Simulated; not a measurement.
Input

```yaml
crystal:
  lattice:
    - [4.9791912515, 0.0, 0.0]
    - [-2.4895956258, 4.3121061141, 0.0]
    - [0.0, 0.0, 16.2486349698]
  atoms:
    - { symbol: K, position: [0.0, 0.0, 0.0] }
    - { symbol: K, position: [0.0, 0.0, 0.5] }
    - { symbol: K, position: [0.3333333333, 0.6666666667, 0.25] }
    - { symbol: K, position: [0.6666666667, 0.3333333333, 0.75] }
hamiltonian:
  xc: rpbe
  pseudopotentials:
    kind: paw
    paw:
      K: "pseudopotentials/K.paw"
basis:
  ecutwfc: 420
  fft_grid_basis: typed
kpoints:
  mp_grid: { grid: [9, 9, 3], shift: [0, 0, 0] }
magnetization:
  spin_polarized: false
scf:
  occupations: { method: fermi_dirac, width: 0.1 }
  lower_state_search: "off"
output:
  stress: true
```

Terminal output

```
Engine: dft, aarch64-unknown-linux-gnu
Pseudopotentials: kind: paw
Pseudopotential: K, paw, valence charge 9, recommended cutoff 420 eV (normal) 
Functional definition: RPBE
  parameter kappa = 0.804
  parameter beta = 0.06672455060314922
  exchange = rpbe_x(kappa = kappa, mu = beta*pi^2/3)
  correlation = pbe_c(beta = beta)
Crystal: 4 atoms, lattice volume = 348.871 Å³
Basis set: ecut = 420 eV, 6817 PW (Γ)
Bands: 22, of which v1, the nominal top of the filled ones, is band 18 counted from 1 (17 counted from 0)
Symmetry: 24 space group operations
Space group: P63/mmc (ITA 194), of the structure as read, at distance tolerance 7.0e-5 Å
k-points: 24 of 243
Non-local potential: K, projectors of the file, l = 0: 3, l = 1: 2, l = 2: 2
PAW form: soft (Blöchl's): semilocal exchange-correlation on the pseudo side does not see the compensation charge
PAW frozen core: K, regenerated for the run's functional, and the local potential with it (the file was generated under x = pbe(κ = 0.804, μ = 0.2195149727645171), c = pbe(β = 0.06672455060314922))
PAW one-centre angular grid: K, 110 points (default); XC on 64 Gauss nodes
Initial density: superposition of atomic densities (neutral atoms: chi_scale 0, normalization atom), corrected by the library's trained network
Initial wavefunctions: pseudopotential atomic-orbital guess
Functional: x = rpbe, c = pbe(β = 0.06672455060314922)
SCF iter   1: F=—  HF=-6168.375246 eV  |F-HF|=—  |Δ(HF+E_count)|=         —  Δρ=1.43e-3  dr2=3.23e-3  ethr=1.77e-3  ⟨swp⟩=6.6  Hψ=2584  notcnv=0
SCF iter   2: F=—  HF=-6168.377813 eV  |F-HF|=—  |Δ(HF+E_count)|=   2.57e-3  Δρ=8.02e-4  dr2=1.22e-3  ethr=8.98e-6  ⟨swp⟩=2.2  Hψ=897  notcnv=0
SCF iter   3: F=—  HF=-6168.379091 eV  |F-HF|=—  |Δ(HF+E_count)|=   1.28e-3  Δρ=1.03e-4  dr2=8.22e-5  ethr=3.40e-6  ⟨swp⟩=3.0  Hψ=1050  notcnv=0
SCF iter   4: F=—  HF=-6168.379058 eV  |F-HF|=—  |Δ(HF+E_count)|=   3.25e-5  Δρ=3.42e-5  dr2=1.55e-5  ethr=2.28e-7  ⟨swp⟩=1.8  Hψ=583  notcnv=0
SCF iter   5: F=—  HF=-6168.379062 eV  |F-HF|=—  |Δ(HF+E_count)|=   3.44e-6  Δρ=1.44e-5  dr2=2.01e-6  ethr=4.30e-8  ⟨swp⟩=1.8  Hψ=582  notcnv=0
SCF iter   6: F=-6168.379062 eV  HF=-6168.379062 eV  |F-HF|=4.54e-8  |Δ(HF+E_count)|=   5.71e-7  Δρ=3.23e-6  dr2=7.41e-8  ethr=2.78e-10  ⟨swp⟩=3.1  Hψ=2113  notcnv=0
SCF 1 converged in 6 iterations: F = -6168.379062 eV  dr2 = 7.41e-8
SCF converged after 6 iterations
Free energy (F): -6168.379062 eV
Harris-Foulkes:  -6168.379062 eV  (|F-HF|=4.54e-8)
Internal energy: -6168.265676 eV  (E = F + TS)
E sigma→0 (E₀):  -6168.322369 eV
Entropy (-TS):   -0.113387 eV (-28.347 meV/atom)
Fermi energy:    1.247214 eV
--- Per-component energies (eV) ---
  E_band       = -595.665443
  E_kinetic    = 1008.387046
  E_local      = -3166.208211  (includes V_loc(G=0)·N_el)
  E_nonlocal   = 47.850878
  E_hartree    = 1139.978046
  E_xc         = -537.654584
  E_vxc        = -652.757012  (∫ρ·V_xc dr)
  E_paw        = -3141.171268  (= ΣΔE_a)
  E_vpaw       = -112.898577  (= ΣTr[D̂ρ^β])
  E_aug_tail   = -0.000013  (compensation charges beyond the density's cutoff)
  E_ewald      = -1519.250348
  E_core_change = -0.197221  (= ΣΔE_core)
  E_smearing   = -0.113387  (= −TS)
  E_closure    = 0.000000  (closes the sum)
  Σ components = -6168.379062   (vs F -6168.379062, Δ=0.00e0)
--- Stress (GPa, compression-positive) ---
       -0.208638      -0.000000       0.000000
        0.000000      -0.208638       0.000000
        0.000000       0.000000      -0.174585
  P = ⅓ Tr σ = -0.1973 GPa (-1.973 kbar)
```

The RPBE equation of state behind this (4 atoms in its input) took 3.8 s of wall time on 2 threads of Arm Neoverse V1. The host was shared with other jobs. The program was a development build.
